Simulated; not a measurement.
**What a trial cell of Sb₂Ru relaxes into**

Method: DFT PBE, scalar-relativistic, plane waves, PAW. Cutoff 420 eV, Γ-centred k mesh, Gaussian smearing, no spin polarisation in the final step.

The start puts Sb₂Ru on the CaC2 structure type (I4/mmm, No. 139), with Ru in place of Ca, Sb in place of C, at a guessed volume.

```
Sb Ru
1.0
    -2.14626    2.14626    3.52008
     2.14626   -2.14626    3.52008
     2.14626    2.14626   -3.52008
Sb Ru
2 1
Direct
  0.59300 0.59300 0.00000
  0.40700 0.40700 0.00000
  0.00000 0.00000 0.00000
```

Cell and atoms relax at zero pressure; the relaxation can't lower the symmetry of the start. After a coarse first stage the cell is made exact in the group found at 0.06 Å.

Energies over the elements count from the elements' standard structures at the same level, with no empirical corrections.

Which crystal results?

It keeps I4/mmm (No. 139), but not the shape of the type it started on. Conventional cell: a = 3.192 Å, c = 12.952 Å. Sb has 4 Ru at 2.82 Å and 4 Sb at 3.19 Å (next Sb at 3.39 Å); around Ru lie 8 Sb at 2.82 Å and 4 Ru at 3.19 Å.

Space group I4/mmm (No. 139). a = 3.192 Å, b = 3.192 Å, c = 12.952 Å, α = 90.00°, β = 90.00°, γ = 90.00°
| atom | site | symmetry | x | y | z |
| --- | --- | --- | --- | --- | --- |
| Sb | 4e | 4mm | 0.5000 | 0.5000 | 0.1310 |
| Ru | 2a | 4/mmm | 0.0000 | 0.0000 | 0.0000 |

What are its volume, energy, density and gap?

The volume per atom is 21.99 Å³ and the density is 8.67 g/cm³. The energy over the elements is -0.01 eV/atom and the gap on the 20×20×20 mesh is 0 eV (a metal).

The final run used a 20×20×20 mesh on its 3-atom cell and 0.10 eV smearing. The k mesh leaves about 4 meV/atom of noise in metals. Spin–orbit coupling is left out. Symmetry constrained the relaxation, so the result can be a saddle point.

Cost: 3 runs of about 5.2 core-minutes in all, on Intel Xeon 6975P-C (Granite Rapids) (shared hosts).